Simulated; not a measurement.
**Energy, volume and coordination in Ga2SnTe2**

These are results of DFT PBE, scalar-relativistic, plane waves, PAW, not measurements. Settings: cutoff 420 eV, Γ-centred meshes spaced at most about 0.3 Å⁻¹, and about 0.25 Å⁻¹ or finer for metals (2π included), Gaussian smearing. No spin polarisation.

These are static total energies at zero pressure. Rows are sorted by volume; energies count from the lowest form computed. Coordination counts Te atoms around Ga and Sn (those within 1.25 times the shortest such distance or 1.15 times the sum of covalent radii; the shortest distance is added where it is long for a bond). The table shows 5 of 6 forms computed.

| row | form | source | atoms | coordination | V (Å³/atom) | gap on mesh (eV) | ΔE (meV/atom) |
| --- | --- | --- | --- | --- | --- | --- | --- |
| 1 | P4/mmm | invented | 5 | Ga 4 from 3.1 Å, Sn 8 from 3.4 Å | 27.5 | 0 | ? |
| 2 | P4/mmm | invented | 5 | Ga 4, Sn 8 from 3.6 Å | 29.0 | 0 | 191 |
| 3 | P6_3/mmc | invented | 10 | Ga 3, Sn 6 from 4.1 Å | 29.9 | 0 | 1 |
| 4 | P-3m1 | invented | 5 | Ga 3, Sn 6 from 4.6 Å | 33.5 | 0 | 0 |
| 5 | P6/mmm | invented | 5 | Ga 6 from 4.3 Å, Sn 6 | 46.7 | 0 | 579 |

The cell of row 1:

```
Ga Sn Te
1.0
     4.10183    0.00000    0.00000
     0.00000    4.10183    0.00000
     0.00000    0.00000    8.17630
Ga Sn Te
2 1 2
Direct
  0.00000 0.50000 0.50000
  0.50000 0.00000 0.50000
  0.00000 0.00000 0.00000
  0.50000 0.50000 0.21152
  0.50000 0.50000 0.78848
```

Problem. How far above the lowest form does the open row lie?

Solution. 38 meV/atom, which puts it above row 3 and below row 2. Counting Te atoms around Ga and Sn, row 1 has Ga 4 from 3.1 Å, Sn 8 from 3.4 Å and the lowest form (row 4) has Ga 3, Sn 6 from 4.6 Å.

An observed structure of this formula, if there is one, may be missing.

No dispersion correction is applied, so the spacing and binding between layers, chains or molecules are poorly described (P-3m1, P6_3/mmc), and this can change margins and order among such cells. Spin–orbit coupling, which can matter for Te, is left out. Cells relaxed within their symmetry can be saddle points. Some structure types and database cells were kept out of the candidates from the start, so a known form may be missing.
